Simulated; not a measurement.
Below is a relaxed structure of In3O. The cell was found from a proposed guess, not taken from experiment.

All numbers below come from DFT PBE, scalar-relativistic, plane waves, PAW. Cutoff 420 eV, Γ-centred mesh, Gaussian smearing, no spin polarisation.

```
In O
1.0
     5.86692    0.00000    0.00000
    -2.93346    5.08090    0.00000
     0.00000    0.00000    5.93922
In O
6 2
Direct
  0.66263 0.00000 0.75000
  0.33737 0.00000 0.25000
  0.00000 0.66263 0.75000
  0.33737 0.33737 0.75000
  0.00000 0.33737 0.25000
  0.66263 0.66263 0.25000
  0.00000 0.00000 0.50000
  0.00000 0.00000 0.00000
```

Energies over the elements count from the elements' standard structures at the same level (O₂ as a molecule), with no fitted energy shifts.

(1) What space group does it have?

(2) How far does it lie from the elements in energy?

(3) Is it a metal?

## Answers

(1) P6_3/mcm (No. 193). Conventional cell: a = 5.867 Å, c = 5.939 Å. In is surrounded by 2 O at 2.47 Å; O has 6 In at 2.47 Å and 2 O at 2.97 Å.

(2) −0.43 eV/atom.

(3) Yes, bands cross the Fermi level on the 6×6×6 mesh.

The last run used a 6×6×6 mesh for its 8-atom cell and Gaussian smearing of 0.10 eV. Symmetry constrained the relaxation, so the result can be a saddle point. Another cell of the same search, in Cm, lies 129 meV/atom lower, so this cell isn't the stable form at this level.

Wall-clock times, where recorded: PBE single point (2 runs, 8 atoms), 10 s each; PBE cell relaxation (3 runs, 4 to 8 atoms), 18 s to 5.2 min each. They ran on one thread of Intel Xeon 6975P-C (Granite Rapids). Launch command: `dft run input.yaml --threads 1 --pin off --max-ram 2560MiB --backend cpu --events-out ev --progress --plain --runs-dir out`. This isn't a like-for-like benchmark. The hosts were shared, and the program was a development build.
